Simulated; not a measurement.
The calculation used DFT PBE, scalar-relativistic, plane waves, PAW. Settings: cutoff 420 eV, Γ-centred meshes spaced at most about 0.3 Å⁻¹, and about 0.25 Å⁻¹ or finer for metals (2π included), Gaussian smearing. No spin polarisation in the final relaxations.

These are static total energies at zero pressure. All come from trial cells, and lower structures may exist.

Task: Order these relaxed structures of Hf3AlN4 by energy, lowest first, with the energy over the lowest of them.
A.

```
CELL_PARAMETERS angstrom
4.49842 0.00000 0.00000
0.00000 4.49842 0.00000
0.00000 0.00000 4.49842
ATOMIC_POSITIONS crystal
Hf 0.50000 0.00000 0.50000
Hf 0.00000 0.50000 0.50000
Hf 0.50000 0.50000 0.00000
Al 0.00000 0.00000 0.00000
N 0.50000 0.50000 0.50000
N 0.00000 0.50000 0.00000
N 0.50000 0.00000 0.00000
N 0.00000 0.00000 0.50000
```

B.

```
CELL_PARAMETERS angstrom
3.17110 0.00000 0.00000
0.00000 3.17110 0.00000
0.00000 0.00000 8.87439
ATOMIC_POSITIONS crystal
Hf 0.00000 0.00000 0.75007
Hf 0.00000 0.00000 0.24993
Hf 0.50000 0.50000 0.50000
Al 0.50000 0.50000 0.00000
N 0.00000 0.00000 0.00000
N 0.50000 0.50000 0.22739
N 0.00000 0.00000 0.50000
N 0.50000 0.50000 0.77261
```

C.

```
CELL_PARAMETERS angstrom
3.17827 -4.46440 0.00000
3.17827 4.46440 0.00000
0.00000 0.00000 3.11847
ATOMIC_POSITIONS crystal
Hf 0.00000 0.00000 0.00000
Hf 0.00000 0.50000 0.50000
Hf 0.50000 0.00000 0.50000
Al 0.50000 0.50000 0.00000
N 0.73707 0.26293 0.00000
N 0.72506 0.72506 0.50000
N 0.27494 0.27494 0.50000
N 0.26293 0.73707 0.00000
```

D.

```
CELL_PARAMETERS angstrom
3.09478 0.00000 0.00000
-1.54739 2.68016 0.00000
0.00000 0.00000 10.79955
ATOMIC_POSITIONS crystal
Hf 0.66667 0.33333 0.24662
Hf 0.66667 0.33333 0.75338
Hf 0.33333 0.66667 0.50000
Al 0.33333 0.66667 0.00000
N 0.00000 0.00000 0.88458
N 0.00000 0.00000 0.37332
N 0.00000 0.00000 0.11542
N 0.00000 0.00000 0.62668
```

Result: B (0 meV/atom), C (29 meV/atom), A (84 meV/atom), D (121 meV/atom). Forms: B Hf and Al ordered on rock salt sites, P4/mmm; C Hf and Al ordered on rock salt sites, Cmmm; A Hf and Al ordered on rock salt sites, Pm-3m; D P-6m2. Counting N atoms around Al and Hf (those within 1.25 times the shortest such distance or 1.15 times the sum of covalent radii; a plus sign parts nearer from farther groups): B has Hf 6, Al 2+4; C has Hf 6, Al 6; A has Hf 6, Al 6; D has Hf 6, Al 6.

Spin–orbit coupling, which can matter for Hf, is left out. Cells relaxed within their symmetry can be saddle points. Some types were kept out of the candidates beforehand, so the set may lack a known form.

Run times: 4 of the runs behind this (PBE cell relaxation; inputs of 8 atoms) needed 56 s to 4.4 min of wall time each, on one thread of Intel Xeon Platinum 8259CL (Skylake/Cascade Lake). Launch command: `dft run input.yaml --threads 1 --pin off --max-ram 2560MiB --backend cpu --events-out ev --progress --plain --runs-dir out`. The hosts were shared, so the times are rough. The program was a development build.
